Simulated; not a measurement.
## Energy ranking of MgBe2S3 structures

Theory: DFT PBE, scalar-relativistic, plane waves, PAW. All cells share a 420 eV cutoff and Γ-centred k meshes spaced at most about 0.3 Å⁻¹ (about 0.25 or finer for metals, 2π included). No spin polarisation.

Energies over the elements count from the elements' standard structures at the same level, with no fitted energy shifts.

All energies are static (0 K, no zero-point motion). Larger cells and other orderings weren't all tried, so the list isn't exhaustive. No dispersion correction is applied, so the spacing and binding between layers, chains or molecules are poorly described (P-4m2, P4/mmm), and this can change margins and order among such cells. Kohn–Sham gaps at this level usually fall short of measured ones. The zero gap of Cmmm may come from the functional, which often closes small gaps. The reference form of S is held partly by dispersion forces, which this level lacks.

Invented guesses were relaxed alike, and ends that match in structure were merged. ΔE counts from the first row. Coordination counts S atoms around Be and Mg (those within 1.25 times the shortest such distance or 1.15 times the sum of covalent radii; a plus sign parts nearer from farther groups; the shortest distance is added where it is long for a bond). The ends were matched against large subsets of the Crystallography Open Database and the Materials Project, so a missing match doesn't prove that a structure is unreported.

```csv
#,reached from,type and space group,atoms,Å³/atom,coordination,ΔE (meV/atom),gap on mesh (eV),in databases
1,NaNi2O3 type (P-3m1),P-3m1 (No. 164),6,14.1,"Mg 6, Be 6",0,1.51,no match
2,Zr2CuSb3 type (P-4m2),P-4m2 (No. 115),6,21.2,"Mg 4, Be 1+4",107,1.01,no match
3,LaAl2Cu3 type (Cmmm),Cmmm (No. 65),6,16.9,"Mg 6, Be 4",347,0.00,no match
4,TbCu2Ni3 type (P6/mmm),P6/mmm (No. 191),6,16.4,"Mg 12 from 3.4 Å, Be 6",771,0.00,no match
5,random cell,P4/mmm (No. 123),6,21.0,"Mg 8 from 2.9 Å, Be 2",1008,0.00,no match
6,random cell,P6/mmm (No. 191),6,25.3,"Mg 12 from 4.4 Å, Be 6 from 2.7 Å",1667,0.00,no match
```

The lowest: Space group P-3m1 (No. 164), trigonal, a = 3.403 Å, c = 8.457 Å. Mg is surrounded by 6 S at 2.56 Å; Be is surrounded by 6 S at 2.33–2.38 Å; S on a site of symmetry 3m is surrounded by 3 Be at 2.33 Å and 3 Mg at 2.56 Å; S on a site of symmetry -3m is surrounded by 6 Be at 2.38 Å. Its energy over the elements is −0.771 eV/atom. A negative formation energy is needed for stability but isn't enough: competing phases decide. An observed structure of this formula, if there is one, may be missing.

```yaml
crystal:
  lattice:
    - [3.40323, 0.00000, 0.00000]
    - [-1.70162, 2.94728, 0.00000]
    - [0.00000, 0.00000, 8.45677]
  atoms:
    - { symbol: Mg, position: [0.00000, 0.00000, 0.00000] }
    - { symbol: Be, position: [0.33333, 0.66667, 0.65957] }
    - { symbol: Be, position: [0.66667, 0.33333, 0.34043] }
    - { symbol: S, position: [0.33333, 0.66667, 0.19321] }
    - { symbol: S, position: [0.00000, 0.00000, 0.50000] }
    - { symbol: S, position: [0.66667, 0.33333, 0.80679] }
```

The second: Space group P-4m2 (No. 115), tetragonal, a = 3.344 Å, c = 11.396 Å. Mg is surrounded by 4 S at 2.36 Å; Be is surrounded by 1 S at 2.06 Å and 4 S at 2.41 Å; S on a site of symmetry -4m2 is surrounded by 4 Mg at 2.36 Å; S on a site of symmetry 2mm is surrounded by 1 Be at 2.06 Å and 4 Be at 2.41 Å. Counting S atoms around Be and Mg, the first has Mg 6, Be 6 and the second has Mg 4, Be 1+4. Cells relaxed within their symmetry can be saddle points.

```yaml
crystal:
  lattice:
    - [3.34356, 0.00000, 0.00000]
    - [0.00000, 3.34356, 0.00000]
    - [0.00000, 0.00000, 11.39629]
  atoms:
    - { symbol: Mg, position: [0.00000, 0.00000, 0.00000] }
    - { symbol: Be, position: [0.00000, 0.50000, 0.56965] }
    - { symbol: Be, position: [0.50000, 0.00000, 0.43035] }
    - { symbol: S, position: [0.50000, 0.50000, 0.00000] }
    - { symbol: S, position: [0.00000, 0.50000, 0.38875] }
    - { symbol: S, position: [0.50000, 0.00000, 0.61125] }
```

Some structure types and database cells were kept out of the candidates from the start, so a known form may be missing.
